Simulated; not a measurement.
# Equation of state of lanthanum, hcp

Computed with an electronic-structure code, DFT, RPBE, plane waves (420 eV) with PAW, scalar-relativistic. The PAW files were generated under PBE, with cores re-solved for the functional.

The cell is scaled uniformly from the relaxed one, with fractional coordinates and shape fixed. Energies are extrapolated to zero smearing, pressures are those at the given smearing. Magnetic state: spin not included.

| V (Å³/atom) | E − E₀ (meV/atom) | P (GPa) |
| --- | --- | --- |
| 35.102 | 43.1 | 3.41 |
| 36.697 | 17.1 | 2.10 |
| 38.293 | 3.3 | 0.95 |
| 39.888 | 0.2 | -0.05 |
| 41.484 | 6.3 | -0.92 |
| 43.080 | 20.7 | -1.68 |
| 44.675 | 42.0 | -2.34 |

Fit a third-order Birch-Murnaghan equation.

V₀ = 39.59 Å³/atom, B₀ = 24 GPa, B₀′ = 2.4.

Time and hardware: 7 timed runs behind this (RPBE equation of state; inputs of 2 atoms) took 2.1 to 3.8 s of wall time each (median 2.9 s), on 2 threads (processor not recorded). The program was a development build.
